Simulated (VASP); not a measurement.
VASP 6.6.1, r²SCAN single-point calculation, MgSe (strained zincblende)

INCAR

```
LWAVE = .FALSE.
ISIF = 2
PREC = Accurate
SIGMA = 0.01
ENCUT = 520
EDIFF = 1E-7
NSW = 0
LCHARG = .FALSE.
LASPH = .TRUE.
IBRION = -1
ALGO = Normal
LREAL = .FALSE.
NELM = 120
NBANDS = 11
METAGGA = R2SCAN
ISMEAR = 0
```

KPOINTS

```
KPOINTS created by Atomic Simulation Environment
0
Gamma
8 8 8
0 0 0
```

KPOINTS_OPT

```
special points
6
Reciprocal
0.0000000000 0.0000000000 0.0000000000 1
-0.5000000000 -0.5000000000 0.0000000000 1
-0.3750000000 -0.3750000000 0.2500000000 1
-0.3750000000 0.0000000000 0.3750000000 1
0.0000000000 0.0000000000 0.5000000000 1
-0.5000000000 -0.2500000000 0.2500000000 1
```

POSCAR

```
Mg Se
 1.0000000000000000
     0.0000000000000000    3.0924831457000002    3.0924831457000002
     3.0924831457000002    0.0000000000000000    3.0924831457000002
     3.0924831457000002    3.0924831457000002    0.0000000000000000
 Mg  Se
   1   1
Cartesian
  0.0000000000000000  0.0000000000000000  0.0000000000000000
  1.5462415728500001  1.5462415728500001  1.5462415728500001
```

VASP ran with the recommended PBE PAW datasets (8 valence electrons in the cell).

Command

```
mpirun -np 1 vasp_std
```

From OUTCAR

```
k-points           NKPTS =     29   k-points in BZ     NKDIM =     29   number of bands    NBANDS=     11

   NELECT =       8.0000    total number of electrons

   dimension x,y,z NGX =    36 NGY =   36 NGZ =   36
   dimension x,y,z NGXF=    72 NGYF=   72 NGZF=   72

  energy-cutoff  :      520.00
  volume of cell :       59.15
      direct lattice vectors                 reciprocal lattice vectors
     0.000000000  3.092483146  3.092483146    -0.161682369  0.161682369  0.161682369
     3.092483146  0.000000000  3.092483146     0.161682369 -0.161682369  0.161682369
     3.092483146  3.092483146  0.000000000     0.161682369  0.161682369 -0.161682369

 k-points in reciprocal lattice and weights: KPOINTS created by Atomic Simulation Env
   0.00000000  0.00000000  0.00000000       0.002
   0.12500000  0.00000000  0.00000000       0.016
   0.25000000  0.00000000  0.00000000       0.016
   0.37500000  0.00000000  0.00000000       0.016
   0.50000000  0.00000000  0.00000000       0.008
   0.12500000  0.12500000  0.00000000       0.012
   0.25000000  0.12500000  0.00000000       0.047
   0.37500000  0.12500000  0.00000000       0.047
   ...

 E-fermi :  -0.1995

 k-point     1 :       0.0000    0.0000    0.0000
  band No.  band energies     occupation
      1     -11.9329      2.00000
      2      -0.2779      2.00000
      3      -0.2779      2.00000
      4      -0.2779      2.00000
      5       2.5144      0.00000
      6       7.1744      0.00000
      7       7.1744      0.00000
      8       7.1744      0.00000
      9      10.3542      0.00000
     10      10.3542      0.00000
     11      11.4851      0.00000

 k-point     2 :       0.1250    0.0000    0.0000
  band No.  band energies     occupation
      1     -11.8745      2.00000
      2      -0.9383      2.00000
      3      -0.3304      2.00000
      4      -0.3304      2.00000
      5       3.1827      0.00000
      6       6.9778      0.00000
      7       7.3350      0.00000
      8       7.3350      0.00000
      9       9.8509      0.00000
     10       9.8509      0.00000
     11      11.6509      0.00000

 k-point     3 :       0.2500    0.0000    0.0000
  band No.  band energies     occupation
      1     -11.7267      2.00000
      2      -2.0008      2.00000
      3      -0.4495      2.00000
      4      -0.4495      2.00000
      5       4.0277      0.00000
      6       7.0468      0.00000
      7       7.4338      0.00000
      8       7.4338      0.00000
      9       9.8131      0.00000
     10       9.8131      0.00000
     11      10.8525      0.00000

 k-point     4 :       0.3750    0.0000    0.0000
  band No.  band energies     occupation
      1     -11.5675      2.00000
      2      -2.7986      2.00000
      3      -0.5591      2.00000
      4      -0.5591      2.00000
      5       4.2302      0.00000
      6       7.1888      0.00000
      7       7.1888      0.00000
      8       7.7029      0.00000
      9      10.7710      0.00000
     10      10.9694      0.00000
     11      10.9694      0.00000

 k-point     5 :       0.5000    0.0000    0.0000
  band No.  band energies     occupation
      1     -11.4975      2.00000
      2      -3.0917      2.00000
      3      -0.6020      2.00000
      4      -0.6020      2.00000
      5       4.2138      0.00000
      6       7.0537      0.00000
      7       7.0537      0.00000
      8       7.9950      0.00000
      9      11.3559      0.00000
     10      12.6587      0.00000
     11      12.6587      0.00000

 k-point     6 :       0.1250    0.1250    0.0000
  band No.  band energies     occupation
      1     -11.8552      2.00000
      2      -0.9519      2.00000
      3      -0.4472      2.00000
      4      -0.4472      2.00000
      5       3.4186      0.00000
      6       6.6011      0.00000
      7       7.5780      0.00000
      8       7.5780      0.00000
      9       8.8918      0.00000
     10      10.5978      0.00000
     11      12.4306      0.00000

 k-point     7 :       0.2500    0.1250    0.0000
  band No.  band energies     occupation
      1     -11.7371      2.00000
      2      -1.7458      2.00000
      3      -0.6047      2.00000
      4      -0.5745      2.00000
      5       4.2400      0.00000
      6       6.3267      0.00000
      7       7.5197      0.00000
      8       7.8929      0.00000
      9       8.8042      0.00000
     10      10.6780      0.00000
     11      12.0568      0.00000

 k-point     8 :       0.3750    0.1250    0.0000
  band No.  band energies     occupation
      1     -11.5801      2.00000
      2      -2.5416      2.00000
      3      -0.7695      2.00000
      4      -0.7096      2.00000
      5       4.6609      0.00000
      6       6.5042      0.00000
      7       7.3687      0.00000
      8       7.7477      0.00000
      9       9.9258      0.00000
     10      11.5737      0.00000
     11      11.6294      0.00000

 k-point     9 :       0.5000    0.1250    0.0000
  band No.  band energies     occupation
      1     -11.4780      2.00000
      2      -2.9622      2.00000
      3      -0.9514      2.00000
      4      -0.7111      2.00000
      5       4.7120      0.00000
      6       6.3864      0.00000
      7       7.4659      0.00000
      8       8.1870      0.00000
      9      10.8038      0.00000
     10      12.2329      0.00000
     11      12.5597      0.00000

 k-point    10 :      -0.3750    0.1250    0.0000
  band No.  band energies     occupation
      1     -11.5013      2.00000
      2      -2.8683      2.00000
      3      -1.0186      2.00000
      4      -0.6102      2.00000
      5       4.7620      0.00000
      6       6.4946      0.00000
      7       7.3949      0.00000
      8       8.0346      0.00000
      9      10.6108      0.00000
     10      11.4249      0.00000
     11      12.4084      0.00000

 k-point    11 :      -0.2500    0.1250    0.0000
  band No.  band energies     occupation
      1     -11.6331      2.00000
      2      -2.3035      2.00000
      3      -0.9200      2.00000
      4      -0.4561      2.00000
      5       4.6597      0.00000
      6       6.7339      0.00000
      7       7.3039      0.00000
      8       7.5483      0.00000
      9       9.2325      0.00000
     10      11.0979      0.00000
     11      11.9270      0.00000

 k-point    12 :      -0.1250    0.1250    0.0000
  band No.  band energies     occupation
      1     -11.7862      2.00000
      2      -1.5140      2.00000
      3      -0.6436      2.00000
      4      -0.3353      2.00000
      5       3.9295      0.00000
      6       6.6981      0.00000
      7       7.4859      0.00000
      8       7.5356      0.00000
      9       9.0265      0.00000
     10      10.1307      0.00000
     11      12.4198      0.00000

 k-point    13 :       0.2500    0.2500    0.0000
  band No.  band energies     occupation
      1     -11.6588      2.00000
      2      -1.9377      2.00000
      3      -0.8102      2.00000
      4      -0.8102      2.00000
      5       4.5191      0.00000
      6       5.6906      0.00000
      7       7.7839      0.00000
      8       8.6263      0.00000
      9       8.6263      0.00000
     10      11.3235      0.00000
     11      14.1538      0.00000

 k-point    14 :       0.3750    0.2500    0.0000
  band No.  band energies     occupation
      1     -11.5318      2.00000
      2      -2.4120      2.00000
      3      -1.0787      2.00000
      4      -0.9464      2.00000
      5       4.6210      0.00000
      6       5.7117      0.00000
      7       7.5964      0.00000
      8       8.8826      0.00000
      9       9.8446      0.00000
     10      12.1261      0.00000
     11      13.3419      0.00000

 k-point    15 :       0.5000    0.2500    0.0000
  band No.  band energies     occupation
      1     -11.4292      2.00000
      2      -2.7064      2.00000
      3      -1.4806      2.00000
      4      -0.9504      2.00000
      5       4.7533      0.00000
      6       6.2728      0.00000
      7       7.6821      0.00000
      8       8.5837      0.00000
      9      10.5311      0.00000
     10      12.6145      0.00000
     11      13.2995      0.00000

 k-point    16 :      -0.3750    0.2500    0.0000
  band No.  band energies     occupation
      1     -11.4177      2.00000
      2      -2.6881      2.00000
      3      -1.7392      2.00000
      4      -0.8213      2.00000
      5       5.0923      0.00000
      6       6.4392      0.00000
      7       8.0662      0.00000
      8       8.2713      0.00000
      9      10.1609      0.00000
     10      10.6478      0.00000
     11      13.5273      0.00000

 ...

  Total       -1.7654568     -1.7654568     -1.7654568      0.0000000     -0.0000000     -0.0000000
  in kB      -47.8206691    -47.8206691    -47.8206691      0.0000000     -0.0000000     -0.0000000
  external PRESSURE =     -47.8206691 kB  Pullay stress =       0.0000000 kB

 POSITION                                       TOTAL-FORCE (eV/Angst)
 -----------------------------------------------------------------------------------
      0.00000      0.00000      0.00000        -0.000000     -0.000000     -0.000000
      1.54624      1.54624      1.54624         0.000000      0.000000      0.000000
 -----------------------------------------------------------------------------------
    total drift:                               -0.000002     -0.000002     -0.000002

  FREE ENERGIE OF THE ION-ELECTRON SYSTEM (eV)
  ---------------------------------------------------
  free  energy   TOTEN  =       -21.2865362378 eV

  energy  without entropy=      -21.2865362378  energy(sigma->0) =      -21.28653624
```

```json
{
 "gap between bands v and c": "2.79 eV",
 "least direct gap": "2.79 eV",
 "pressure": "-4.8 GPa"
}
```

Band v is the last that the valence electrons fill when counted band by band, and c is the next.

The run took about 54 s on one core of a shared host (Intel Xeon Platinum 8488C) and held 0.22 GiB at most.
